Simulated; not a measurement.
# Two states of NbCoSn

```
CELL_PARAMETERS angstrom
4.12711 0.00000 0.00000
2.02578 -3.68628 0.00000
0.00000 0.00000 25.44032
ATOMIC_POSITIONS crystal
Co 0.71832 0.81058 0.40517
Co 0.10988 0.14014 0.52999
Co 0.40878 0.50353 0.66588
Nb 0.04281 0.07115 0.33412
Nb 0.41191 0.42598 0.48197
Nb 0.76944 0.80402 0.60367
Sn 0.43036 0.47430 0.36937
Sn 0.71775 0.81086 0.51165
Sn 0.06932 0.16790 0.63788
```

Single point with r2SCAN, dipole correction along c with an applied field of 0.034 V/Å. Cutoff 500 eV, PAW datasets, 5×5×1 (shifted by 0.5, 0, 0 steps) k mesh, fermi-dirac filling (width 0.1 eV).

State A: Co1 up, Co2 down, Co3 up, Nb4 down (collinear spin). State B: Co1 up, Co2 down, Co3 up, Nb4 up (collinear spin).

Q: Which state is lower, and how do they differ?

A: State B is lower by 0.1 meV an atom at zero smearing; in free energy at this smearing B lies -1.4 meV an atom from A. So small a gap isn't resolved on this mesh where a state is a metal.

| state | free energy (meV/atom) | largest moment in a small sphere (μB) | net moment (μB/cell) | gap on mesh (eV) | pressure (GPa) | largest force (eV/Å) |
| --- | --- | --- | --- | --- | --- | --- |
| A | 1.4 | 1.85 | 0.96 | metal | 10.3 | 6.49 |
| B | 0.0 | 1.85 | 5.15 | metal | 10.0 | 6.51 |

Origin: a slab in vacuum, so it need not be a known compound. Caveats: the exchange-correlation potential is rough where the density is thin; the k mesh is coarse if the cell is a metal; atoms or cell far from equilibrium; stress is the mean over slab and vacuum.

Cost: two timed runs behind this (inputs of 9 atoms) needed 5.3 min of wall time each, on 2 threads (processor not recorded). The program was a development build.
